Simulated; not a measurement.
Kick test of a cell of FeCo3

The structure comes from a generated guess, relaxed at this level; another structure or a mixture of phases may lie lower.

The calculation used an electronic-structure code, DFT PBE, scalar-relativistic, plane waves, PAW. Cutoff 420 eV; k points 24×24×6 on the computed 4-atom cell (Γ-centred); Gaussian smearing, width 0.10 eV; collinear spin from starting moments 2.6 1.8 1.8 1.8 μB.

The cell below (4 atoms, space group P-6m2 (No. 187)) is relaxed within its symmetry.

```cif
data_structure
_symmetry_space_group_name_H-M 'P 1'
_symmetry_Int_Tables_number 1
_cell_length_a 2.4964
_cell_length_b 2.4964
_cell_length_c 8.2174
_cell_angle_alpha 90.000
_cell_angle_beta 90.000
_cell_angle_gamma 120.000
_cell_volume 44.35
loop_
_atom_site_label
_atom_site_type_symbol
_atom_site_fract_x
_atom_site_fract_y
_atom_site_fract_z
_atom_site_occupancy
Fe1 Fe 0.66667 0.33333 0.00000 1
Co1 Co 0.33333 0.66667 0.74440 1
Co2 Co 0.33333 0.66667 0.25560 1
Co3 Co 0.66667 0.33333 0.50000 1
```

For the test a repeat of it with 8 atoms (edges 2.50, 2.50, 16.43 Å) was strained at random (σ = 1.5 % a component), the atoms were moved at random (σ = 0.05 Å), and all was relaxed again on a coarse 12×12×2 mesh (in the run’s order of axes) with 0.20 eV smearing, with no symmetry imposed.

Another magnetic order may lie lower.

Question: Is the structure stable against such a distortion?

Answer: It returns, within 1 meV/atom of the unmoved cell on that mesh and with the same symmetry when read at 0.1 Å (Amm2 at 0.01 Å, so small strains and shifts remain). No instability shows in this cell; modes of other wave vectors, which need another repeat, aren't tested.

Wall times, where recorded: PBE single point (8 atoms), 16 s; PBE cell relaxation (2 runs, 4 to 8 atoms), 1.7 to 5.1 min each. They ran on 4 threads of Intel Xeon 6975P-C (Granite Rapids). Launch command: `dft run input.yaml --threads 4 --pin off --max-ram 8192MiB --backend cpu --events-out ev --progress --plain --runs-dir out`. The times give a sense of scale, and aren't a controlled comparison. The hosts were shared, and the program was a development build.
